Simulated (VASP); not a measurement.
## K2Se (strained antifluorite), r²SCAN single-point calculation: the unnamed code's output and VASP's

```
Se K
1.0
     0.00000    3.89811    3.89811
     3.89811    0.00000    3.89811
     3.89811    3.89811    0.00000
Se K
1 2
Direct
  0.00000 0.00000 0.00000
  0.25000 0.25000 0.25000
  0.75000 0.75000 0.75000
```

The unnamed code printed

```
SCF 1 converged in 6 iterations: F = -8566.970651 eV  dr2 = 3.58e-9
  greatest PAW one-centre occupation: 1.000 electrons in one spin orbital (limit 2), on the Se atom at site 0 (counted from 0), in its partial waves of l = 2
NSCF: frozen V_eff on 7 k-points
SCF converged after 6 iterations
Free energy (F): -8566.970651 eV
Harris-Foulkes:  -8566.970651 eV  (|F-HF|=4.64e-9)
Internal energy: -8566.970651 eV  (E = F + TS)
E sigma→0 (E₀):  -8566.970651 eV
Fermi energy:    2.260113 eV
--- Per-component energies (eV) ---
  E_band       = -682.582498
  E_kinetic    = 627.119177
  E_local      = -4344.691856  (includes V_loc(G=0)·N_el)
  E_nonlocal   = -570.369900
  E_hartree    = 1950.263043
  E_xc         = -366.769757
  E_vxc        = -479.290510  (∫ρ·V_xc dr)
  E_paw        = -3500.884652  (= ΣΔE_a)
  E_vpaw       = 156.406770  (= ΣTr[D̂ρ^β])
  E_aug_tail   = -0.000213  (compensation charges beyond the density's cutoff)
  E_vtau       = 27.719807  (kinetic-family band-sum trace: ∫τ·v_τ [+ j·A + Jᵃ·Aᵃ] dr)
  E_ewald      = -2359.479352
  E_core_change = -2.157140  (= ΣΔE_core)
  E_smearing   = -0.000000  (= −TS)
  E_closure    = 0.000000  (closes the sum)
  Σ components = -8566.970651   (vs F -8566.970651, Δ=0.00e0)
--- Forces (eV/Å), atoms counted from 1 ---
  atom   1  Se    -0.00000000     0.00000000     0.00000000
  atom   2  K     -0.00000000    -0.00000000    -0.00000000
  atom   3  K     -0.00000000     0.00000000    -0.00000000
  max |Σ_I F_I| component: 5.09e-17 eV/Å
--- Stress (GPa, compression-positive) ---
       -0.703682       0.000000       0.000000
        0.000000      -0.703682      -0.000000
        0.000000      -0.000000      -0.703682
  P = ⅓ Tr σ = -0.7037 GPa (-7.037 kbar)
--- Band table (eV; the first three rows and the last of 16) ---
  k-point 0: bands = ["-43.2758", "-43.2758", "-43.2758", "-43.2741", "-43.2741", "-28.3481", "-28.3044", "-11.1349", "-11.1349", "-11.1349", "-10.9829", "-10.9829", "-10.9829", "-8.0766", "2.1609", "2.1609", "2.1609", "4.7071", "8.0617", "8.0617", "9.9526"]
  k-point 1: bands = ["-43.2758", "-43.2758", "-43.2758", "-43.2741", "-43.2741", "-28.3450", "-28.3072", "-11.1309", "-11.1259", "-11.1259", "-11.0100", "-10.9942", "-10.9942", "-8.0403", "1.9706", "2.1820", "2.1820", "5.2321", "8.0515", "8.0515", "9.3169"]
  k-point 2: bands = ["-43.2758", "-43.2758", "-43.2758", "-43.2741", "-43.2741", "-28.3368", "-28.3149", "-11.1275", "-11.1004", "-11.1004", "-11.0573", "-11.0241", "-11.0241", "-7.9708", "1.7316", "2.2239", "2.2239", "6.2305", "8.1043", "8.1043", "8.1781"]
  k-point 15: bands = ["-43.2758", "-43.2758", "-43.2758", "-43.2741", "-43.2741", "-28.3292", "-28.3219", "-11.2595", "-11.1844", "-11.1210", "-11.0141", "-10.9548", "-10.9449", "-7.9003", "1.7446", "2.0806", "2.2439", "6.0168", "7.9777", "8.6118", "9.0863"]
```

The two codes use different PAW datasets and cutoffs. VASP's cell holds 24 valence electrons and the unnamed code's 34. The unnamed code's stress includes a Pulay correction; VASP's doesn't.

Problem. What does VASP give for the same cell and level of theory?

Solution. gap between bands v and c 2.45 eV; least direct gap 2.54 eV; pressure -0.7 GPa.

From OUTCAR

```
k-points           NKPTS =     16   k-points in BZ     NKDIM =     16   number of bands    NBANDS=     19

   NELECT =      24.0000    total number of electrons

   dimension x,y,z NGX =    42 NGY =   42 NGZ =   42
   dimension x,y,z NGXF=    84 NGYF=   84 NGZF=   84

  energy-cutoff  :      520.00
  volume of cell :      118.47
      direct lattice vectors                 reciprocal lattice vectors
     0.000000000  3.898106013  3.898106013    -0.128267420  0.128267420  0.128267420
     3.898106013  0.000000000  3.898106013     0.128267420 -0.128267420  0.128267420
     3.898106013  3.898106013  0.000000000     0.128267420  0.128267420 -0.128267420

 k-points in reciprocal lattice and weights: KPOINTS created by Atomic Simulation Env
   0.00000000  0.00000000  0.00000000       0.005
   0.16666667  0.00000000  0.00000000       0.037
   0.33333333  0.00000000  0.00000000       0.037
   0.50000000  0.00000000  0.00000000       0.019
   0.16666667  0.16666667  0.00000000       0.028
   0.33333333  0.16666667  0.00000000       0.111
   0.50000000  0.16666667  0.00000000       0.111
  -0.33333333  0.16666667  0.00000000       0.111
   ...

 E-fermi :  -0.9246

 k-point     1 :       0.0000    0.0000    0.0000
  band No.  band energies     occupation
      1     -31.7206      2.00000
      2     -31.6773      2.00000
      3     -14.5061      2.00000
      4     -14.5061      2.00000
      5     -14.5061      2.00000
      6     -14.3563      2.00000
      7     -14.3563      2.00000
      8     -14.3563      2.00000
      9     -11.3825      2.00000
     10      -1.1367      2.00000
     11      -1.1367      2.00000
     12      -1.1367      2.00000
     13       1.4079      0.00000
     14       4.7575      0.00000
     15       4.7575      0.00000
     16       6.6561      0.00000
     17       6.6561      0.00000
     18       6.6561      0.00000
     19       7.1442      0.00000

 k-point     2 :       0.1667    0.0000    0.0000
  band No.  band energies     occupation
      1     -31.7175      2.00000
      2     -31.6801      2.00000
      3     -14.5021      2.00000
      4     -14.4972      2.00000
      5     -14.4972      2.00000
      6     -14.3825      2.00000
      7     -14.3674      2.00000
      8     -14.3674      2.00000
      9     -11.3472      2.00000
     10      -1.3275      2.00000
     11      -1.1160      2.00000
     12      -1.1160      2.00000
     13       1.9326      0.00000
     14       4.7481      0.00000
     15       4.7481      0.00000
     16       6.0179      0.00000
     17       6.7060      0.00000
     18       6.8325      0.00000
     19       6.8328      0.00000

 k-point     3 :       0.3333    0.0000    0.0000
  band No.  band energies     occupation
      1     -31.7094      2.00000
      2     -31.6878      2.00000
      3     -14.4980      2.00000
      4     -14.4720      2.00000
      5     -14.4720      2.00000
      6     -14.4289      2.00000
      7     -14.3968      2.00000
      8     -14.3968      2.00000
      9     -11.2792      2.00000
     10      -1.5678      2.00000
     11      -1.0746      2.00000
     12      -1.0746      2.00000
     13       2.9312      0.00000
     14       4.8030      0.00000
     15       4.8030      0.00000
     16       4.8801      0.00000
     17       6.5644      0.00000
     18       6.7772      0.00000
     19       6.7772      0.00000

 k-point     4 :       0.5000    0.0000    0.0000
  band No.  band energies     occupation
      1     -31.6985      2.00000
      2     -31.6985      2.00000
      3     -14.5015      2.00000
      4     -14.4456      2.00000
      5     -14.4390      2.00000
      6     -14.4390      2.00000
      7     -14.4320      2.00000
      8     -14.4320      2.00000
      9     -11.2465      2.00000
     10      -1.6475      2.00000
     11      -1.0541      2.00000
     12      -1.0541      2.00000
     13       3.8148      0.00000
     14       3.8696      0.00000
     15       4.8685      0.00000
     16       4.8685      0.00000
     17       6.8033      0.00000
     18       6.8047      0.00000
     19       6.8711      0.00000

 k-point     5 :       0.1667    0.1667    0.0000
  band No.  band energies     occupation
      1     -31.7168      2.00000
      2     -31.6808      2.00000
      3     -14.5156      2.00000
      4     -14.5156      2.00000
      5     -14.4590      2.00000
      6     -14.4301      2.00000
      7     -14.3506      2.00000
      8     -14.3506      2.00000
      9     -11.3360      2.00000
     10      -1.3753      2.00000
     11      -1.1112      2.00000
     12      -1.1112      2.00000
     13       2.0910      0.00000
     14       4.4143      0.00000
     15       4.9654      0.00000
     16       6.1803      0.00000
     17       6.5818      0.00000
     18       6.6258      0.00000
     19       6.6258      0.00000

 ...

  Total       -0.5175308     -0.5175308     -0.5175308      0.0000000     -0.0000000      0.0000000
  in kB       -6.9993204     -6.9993204     -6.9993204      0.0000000     -0.0000000      0.0000000
  external PRESSURE =      -6.9993204 kB  Pullay stress =       0.0000000 kB

 POSITION                                       TOTAL-FORCE (eV/Angst)
 -----------------------------------------------------------------------------------
      0.00000      0.00000      0.00000         0.000000     -0.000000     -0.000000
      1.94905      1.94905      1.94905         0.000000      0.000000      0.000000
      5.84716      5.84716      5.84716        -0.000000     -0.000000     -0.000000
 -----------------------------------------------------------------------------------
    total drift:                               -0.000000     -0.000000     -0.000000

  FREE ENERGIE OF THE ION-ELECTRON SYSTEM (eV)
  ---------------------------------------------------
  free  energy   TOTEN  =       -30.2182449743 eV

  energy  without entropy=      -30.2182449743  energy(sigma->0) =      -30.21824497
```

Run time: the r2SCAN single point behind this (3 atoms in its input) took 3.1 min of wall time on one MPI rank of Intel Xeon Platinum 8488C. The command was `mpirun -np 1 vasp_std`. The host was shared with other jobs.
